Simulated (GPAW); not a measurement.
Here is a GPAW 26.7.0 calculation.

Contents of run.py:

```python
from ase.dft.bandgap import bandgap
from ase.io import read, write
from gpaw import GPAW, PW

atoms = read('POSCAR')

calc = GPAW(mode=PW(600),
            xc={'name': 'vdW-DF2', 'backend': 'libvdwxc'},
            kpts={'size': (8, 8, 8), 'gamma': True},
            occupations={'name': 'fermi-dirac', 'width': 0.05},
            nbands=18,
            convergence={'density': 1e-05, 'energy': 1e-05},
            maxiter=150,
            txt='gpaw.txt')
atoms.calc = calc
energy = atoms.get_potential_energy()
forces = atoms.get_forces()
calc.write('gs.gpw')
write('result.traj', atoms)
print(f'Energy: {energy:.6f} eV')
print('Forces (eV/A):')
print(forces.round(4))
print('Fermi level:', round(calc.get_fermi_level(), 4), 'eV')
print(f'Gap: {bandgap(calc)[0]:.4f} eV, direct: {bandgap(calc, direct=True)[0]:.4f} eV')

path = atoms.cell.bandpath('GXWKGLUWLK,UX', npoints=60, eps=1e-4)
bs_calc = calc.fixed_density(kpts=path, symmetry='off', nbands=29,
                             convergence={'bands': 'CBM+6.0', 'eigenstates': 1e-6}, txt='bands.txt')
bs = bs_calc.band_structure()
bs.write('bs.json')
print(f'Gap on the path: {bandgap(bs_calc)[0]:.4f} eV')
```

File POSCAR:

```
SnGe
1.0
    0.0000000000      2.9011000000      2.9011000000
    2.9011000000      0.0000000000      2.9011000000
    2.9011000000      2.9011000000      0.0000000000
Sn Ge
1 1
Direct
    0.5000000000      0.5000000000      0.5000000000
    0.0000000000      0.0000000000      0.0000000000
```

Potentials or basis: GPAW PAW data sets (gpaw-data 1.2.1), pw.

Command:

```bash
$ OMP_NUM_THREADS=1 python run.py
```

Task: Estimate the band gap along the path.

Result: None (metal or under the smearing width).

Levels at the corners of the path, in eV from the Fermi level:
```tsv
point	band 7	band 8	band 9	band 10	band 11	band 12
Γ	-1.13	0.21	0.21	0.21	5.98	5.98
X	-4.81	-4.69	-2.16	-2.16	3.67	8.39
W	-6.67	-3.70	-3.70	2.33	2.72	7.12
K	-6.65	-4.17	-1.51	-0.78	5.72	5.86
Γ	-1.13	0.21	0.21	0.21	5.98	5.98
L	-7.85	1.02	1.02	1.71	1.71	2.16
U	-6.65	-4.17	-1.51	-0.78	5.72	5.86
W	-6.67	-3.70	-3.70	2.33	2.72	7.12
L	-7.85	1.02	1.02	1.71	1.71	2.16
K	-6.65	-4.17	-1.51	-0.78	5.72	5.86
U	-6.65	-4.17	-1.51	-0.78	5.72	5.86
X	-4.81	-4.69	-2.16	-2.16	3.67	8.39
```

Caveat: the PAW data sets were made with another functional, which shifts forces and pressure a little; spin-orbit coupling is left out, which moves the levels of the heavy elements.

The vdW-DF2 band structure behind this (2 atoms in its input) took 22 s of wall time on one thread of Intel Xeon 6975P-C (Granite Rapids). The host was shared, so the time is rough.
